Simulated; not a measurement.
**Notes on Rb2ZrBr6**

```
Zr Rb Br
1.0
     0.00000    5.22087    5.22087
     5.22087    0.00000    5.22087
     5.22087    5.22087    0.00000
Zr Rb Br
1 2 6
Direct
  0.00000 0.00000 0.00000
  0.25000 0.25000 0.25000
  0.75000 0.75000 0.75000
  0.76000 0.24000 0.24000
  0.24000 0.76000 0.24000
  0.24000 0.76000 0.76000
  0.76000 0.24000 0.76000
  0.24000 0.24000 0.76000
  0.76000 0.76000 0.24000
```

The numbers come from plane-wave PAW DFT: PBE, no spin polarisation, 420 eV, 4×4×4 Γ-centred k points, methfessel-paxton occupations (width 0.0127 eV). Nothing was relaxed.

Which atom feels the largest force, and which way?

The largest is on Br9 (and as large on other atoms): 1.69 eV/Å, components (0.00, 0.00, -1.69). It makes 180° with the line to a nearest neighbour, Zr1 at 2.51 Å, pointing away from it.

Which orbitals make up the band edges?

Within 0.7 eV of the edges, the states project mainly on Br p (98 %) below the gap and on Zr d (73 %) and Br p (20 %) above it.

What does the stress say?

The pressure is 6.2 GPa (compression positive), so with the atoms held at these fractions the cell would first expand; the forces are large, so a full relaxation may end otherwise.

How is the charge shared?

Bader charges in e: Rb +0.86, Zr +2.13, Br -0.64. In the mean Zr gives up most and Br takes most.

Metal or insulator? Give the gap.

The gap is 2.91 eV, indirect (the least direct gap found is 2.94 eV).

Origin: a known structure type with other elements, at an estimated volume, so it need not be a known compound. Caveats: atoms or cell far from equilibrium.

The run behind this (9 atoms in its input) needed 83 s on one thread (processor not recorded). The program was a development build.
